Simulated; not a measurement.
## CaS (zincblende structure): a workflow

The computed numbers are results of PBEsol, scalar-relativistic (no spin polarisation) in a plane-wave PAW code at 420 eV, Γ-centred 8×8×8 mesh, 0.05 eV Gaussian smearing; PAW files: the program's generated set soft_2.

This is a trial structure; measured cells of the compound in the Crystallography Open Database are in space group Fm-3m (rock salt).

The first cell:

```
CELL_PARAMETERS angstrom
0.00000 3.09344 3.09344
3.09344 0.00000 3.09344
3.09344 3.09344 0.00000
ATOMIC_POSITIONS crystal
Ca 0.00000 0.00000 0.00000
S 0.25000 0.25000 0.25000
```

The first steps of the search for zero pressure:

```
run   level  k-mesh        kind  V (Å³/atom)  P (GPa)  gap on the mesh (eV)
  1  PBEsol   8×8×8  fixed cell        29.60      0.9                  3.65
  2  PBEsol   8×8×8  fixed cell        29.77      0.6                  3.63
```

(1) At which volume does PBEsol reach zero pressure?

Answer:

(1) 30.21 Å³/atom, about 2.0 % over the start.

The steps that followed:

```
run   level  k-mesh        kind  V (Å³/atom)  P (GPa)  E − E(final) (meV/atom)  gap on the mesh (eV)
  3  PBEsol   8×8×8  fixed cell        30.21      0.0                      0.0                  3.59
```

Cell and atoms are those of this level's equilibrium.

The final structure (symmetry read at 0.01 Å). It takes space group F-43m (No. 216, cubic). The conventional cell has a = 6.229 Å, b = 6.229 Å, c = 6.229 Å, α = 90.00°, β = 90.00°, γ = 90.00°. Ca (site symmetry -43m) is surrounded by 4 S at 2.70 Å. S (site symmetry -43m) is surrounded by 4 Ca at 2.70 Å. (Neighbours are counted to 15 % beyond the shortest distance.)

```tsv
atom	site	symmetry	x	y	z
Ca	4a	-43m	0.0000	0.0000	0.0000
S	4d	-43m	0.2500	0.2500	0.7500
```

- At the final geometry the gap, band path included, is 3.59 eV.
- The equation of state gives B0 = 41 GPa and B0′ = 4.0.
- The elastic tensor is positive definite (smallest eigenvalue 4.9 GPa).
- Against the elements' standard states, run alike and uncorrected, the formation energy is -1.89 eV/atom.

**Reading the result.**

Formal charges Ca²⁺, S²⁻ balance and leave closed shells on every ion, so a band insulator is expected, and the gap is 3.59 eV.

Kohn–Sham gaps of semilocal functionals lie under measured ones, often by a third or more.

Wall times with 2 atoms in the input, where recorded: PBEsol single point (8 runs), 0.95 to 5.7 s each; PBEsol elastic-constant run, 25 s. They ran on 4 threads (processor not recorded). Launch command: `dft run input.yaml --threads 4 --pin off --max-ram 4096MiB --backend cpu --events-out ev --progress --plain --runs-dir out`. Each time covers all that its run computed. The program was a development build.
